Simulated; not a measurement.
Structure: PbSe2 (2H monolayer), at its r2SCAN minimum. The sheet's in-plane cell has a = 3.879 Å, b = 3.879 Å (γ = 120.0°), and its outermost atoms lie 3.58 Å apart along the normal. Pb has 6 Se at 2.87 Å; Se has 3 Pb at 2.87 Å.

```yaml
crystal:
  lattice:
    - [3.87902, 0.00000, 0.00000]
    - [-1.93951, 3.35933, 0.00000]
    - [0.00000, 0.00000, 30.80603]
  atoms:
    - { symbol: Pb, position: [0.33333, 0.66667, 0.29215] }
    - { symbol: Se, position: [0.66667, 0.33333, 0.35029] }
    - { symbol: Se, position: [0.66667, 0.33333, 0.23401] }
```
Two periodic directions, a and b.

The questions ask for values computed with a PAW code on this geometry. No magnetic order and no zero-point or thermal motion; the cell was built from a prototype and may be hypothetical.

Given (12×12×1 mesh): r2SCAN gives no gap: the lowest nominally empty band dips 0.34 eV below the top of the last filled one (its bottom at M, the top at Γ), so the cell is a metal or semimetal at this level.

Q: How does the gap change from r2SCAN to LDA (12×12×1)?

A: LDA gives no gap: the lowest nominally empty band dips 0.41 eV below the top of the last filled one (its bottom at M, the top at Γ), so the cell is a metal or semimetal at this level.

Q: What does PBE give for the gap (12×12×1 mesh)?

A: PBE gives no gap: the lowest nominally empty band dips 0.42 eV below the top of the last filled one (its bottom at M, the top at Γ), so the cell is a metal or semimetal at this level.

Q: What does PBE+SOC give for the gap (12×12×1 mesh)?

A: With PBE+SOC the bands overlap by 0.46 eV (counted from 1, band 46 peaks at Γ and band 47 bottoms out at M): no gap. Spin-orbit coupling itself accounts for -0.04 eV.

Q: What do these levels agree on?

A: No level opens a gap, but no hybrid is among them, and semilocal functionals can close a real gap.

Only the levels marked +SOC include spin-orbit coupling.

Timing: 6 timed runs behind this (inputs of 3 atoms) took 5.7 to 20 s of wall time each (median 7.9 s), on 2 threads of AMD EPYC 7R13 (Zen 3), plus one NVIDIA H100 GPU for 3 of the runs. For example: r2SCAN relaxation, 7.3 s on one NVIDIA H100 GPU, with 2 threads; LDA single point, 7.7 s on 2 threads; PBE relaxation, 8.1 s on one NVIDIA H100 GPU, with 2 threads; PBE band structure, 12 s on 2 threads; r2SCAN single point, 20 s on 2 threads. The times give a sense of scale, and aren't a controlled comparison. The hosts were shared, and the program was a development build.
